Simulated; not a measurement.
Input and command of a calculation (plane waves; scalar-relativistic PAW potentials unless the input names others):

```yaml
crystal:
  lattice:
    - [3.028446682, -3.7072108071, 0.0]
    - [3.028446682, 3.7072108071, 0.0]
    - [0.0, 0.0, 2.7943818242]
  atoms:
    - { symbol: B, position: [0.5665398662, 0.4334601338, 0.25] }
    - { symbol: B, position: [0.4334601338, 0.5665398662, 0.75] }
    - { symbol: F, position: [0.2547550303, 0.7452449697, 0.75] }
    - { symbol: F, position: [0.7452449697, 0.2547550303, 0.25] }
basis:
  ecutwfc: 420
kpoints:
  mp_grid: { grid: [12, 12, 16] }
hamiltonian:
  xc: pbe
scf:
  occupations: { method: gaussian, width: 0.1 }
  max_iter: 100
output:
  forces: true
  eigenvalues: true
  stress: true
accuracy: 2.5
```

```bash
dft run input.yaml --threads 1 --pin off --max-ram 2560MiB --backend cpu --events-out ev --progress --plain --runs-dir out
```

Question: Will this input run?

Answer: The program refuses it, because of a value of the wrong type (accuracy: not typed → 2.5). Without that key it is accepted.

Abridged log:
```
Error: YAML parse error: error: line 24 column 1: unknown variant `2.5`, expected one of low, medium, high
  --> <input>:24:1
   |
22 |   eigenvalues: true
23 |   stress: true
24 | accuracy: 2.5
   | ^ unknown variant `2.5`, expected one of low, medium, high
```